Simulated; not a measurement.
IrO₂ at a changed volume: Ir-193 nuclear quadrupole resonance

Cell: a structure deposited in the COD, relaxed with PBE at fixed cell and then changed (volume scaled by 1.02, ions relaxed).

Space group P4_2/mnm (No. 136); a = 4.5288, c = 3.1668 Å.

| site | Wyckoff | site symmetry | x | y | z |
| --- | --- | --- | --- | --- | --- |
| Ir | 2a | m.mm | 0.0000 | 0.0000 | 0.0000 |
| O | 4f | m.2m | 0.3080 | 0.3080 | 0.0000 |

One atom of each set is listed.

Method: Kohn–Sham DFT, PBE, plane waves and PAW, scalar-relativistic, collinear spin, 420 eV cutoff, Γ-centred 10×10×15 k-points, Fermi–Dirac smearing 0.05 eV. Start moments as typed (μB): 1 on each Ir, none on the rest.

Ir-193: I = 3/2, Q = 751.0 mb (year-2017 value). Static lattice, zero field.

**Question.** Predict the zero-field Ir-193 lines of each site.

**Answer.** For I = 3/2 there is one line, ν = (|C_Q|/2)(1 + η²/3)^½.

```json
{"site": "Ir", "atoms": "2", "V_zz (10²¹ V/m²)": "-12.57", "C_Q (MHz)": "-228", "η": "0.43", "line frequencies (MHz)": "117.6"}
```

**Question.** And for ¹⁹¹Ir (I = 3/2, Q = 816.0 mb) on Ir?

**Answer.** C_Q scales with Q to -248 MHz, with lines at 127.8 MHz.

With no gap above 0.1 eV, as in a metal, the gradients can converge slowly in k. Spin–orbit coupling is left out, which by the program's warning shifts gradients at and beside heavy atoms such as Ir by some per cent, and by up to a factor of two. Semilocal functionals can leave a metal where correlation in the d or f shell opens a gap in the real compound, and that would change the values at and beside Ir. The start moments die out, and the run ends without spin.

Time and hardware: the run behind this (6 atoms in its input) needed 46 s (wall time) on one thread of Intel Xeon 6975P-C (Granite Rapids), with a peak memory of 0.98 GiB. The command was `dft run input.yaml --threads 1 --pin off --max-ram 3072MiB --backend cpu --events-out ev --progress --plain --runs-dir out`. The host was shared, so the time is rough. The program was a development build.
